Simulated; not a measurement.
YN, NiAs type was relaxed with 5 functionals in a PAW code, cell and atoms free, the symmetry of the start kept (meshes: PBE 12×12×4, r2SCAN 12×12×4, PBEsol 12×12×4, LDA 12×12×4, HSE06 6×6×4). Spin-unpolarised throughout. Whether this structure exists isn't addressed.

The LDA result:
```cif
data_structure
_symmetry_space_group_name_H-M 'P6_3/mmc'
_symmetry_Int_Tables_number 194
_cell_length_a 3.3505
_cell_length_b 3.3505
_cell_length_c 5.8867
_cell_angle_alpha 90.000
_cell_angle_beta 90.000
_cell_angle_gamma 120.000
_cell_volume 57.23
loop_
_atom_site_label
_atom_site_type_symbol
_atom_site_symmetry_multiplicity
_atom_site_Wyckoff_symbol
_atom_site_fract_x
_atom_site_fract_y
_atom_site_fract_z
_atom_site_occupancy
Y1 Y 2 a 0.00000 0.00000 0.00000 1
N1 N 2 c 0.33333 0.66667 0.25000 1
```

It is hexagonal, P6_3/mmc (No. 194); a = 3.350 Å, c = 5.887 Å in the conventional setting, 14.31 Å³ an atom. Y is surrounded by 6 N at 2.43 Å; N is surrounded by 6 Y at 2.43 Å.

(1) What lattice does HSE06 give?

(2) How does the cell change with r2SCAN?

(3) Held at the r2SCAN cell, what mean stress do LDA and PBE find, and does its sign point to their own minimum?

## Answers

(1) a = 3.393 Å, c = 5.957 Å; the volume differs by +3.8 % from LDA's. Around Y lie 6 N at 2.46 Å; around N lie 6 Y at 2.46 Å.

(2) a = 3.402 Å, c = 5.972 Å; the volume differs by +4.6 % from LDA's. Around Y lie 6 N at 2.47 Å; around N lie 6 Y at 2.47 Å.

(3) Yes. LDA -6.87 GPa, and its relaxed volume is -4.4 % from r2SCAN's; PBE +1.48 GPa, and its relaxed volume is +1.0 % from r2SCAN's. Compression counts positive, so a positive stress asks for a larger cell.

Wall times with 4 atoms in the input: LDA single point, 3.5 s; PBE band structure, 5 s; PBEsol relaxation, 21 s; LDA relaxation, 23 s; PBE relaxation, 23 s; r2SCAN relaxation, 42 s; HSE06 relaxation, 3.6 min. They ran on 2 threads of Arm Neoverse N1. Launch command: `dft run input.yaml --threads 2 --pin off --max-ram 2211MiB --backend cpu --events-out ev --progress --plain --runs-dir out`. Each time covers all that its run computed. The hosts were shared with other jobs. The program was a development build.
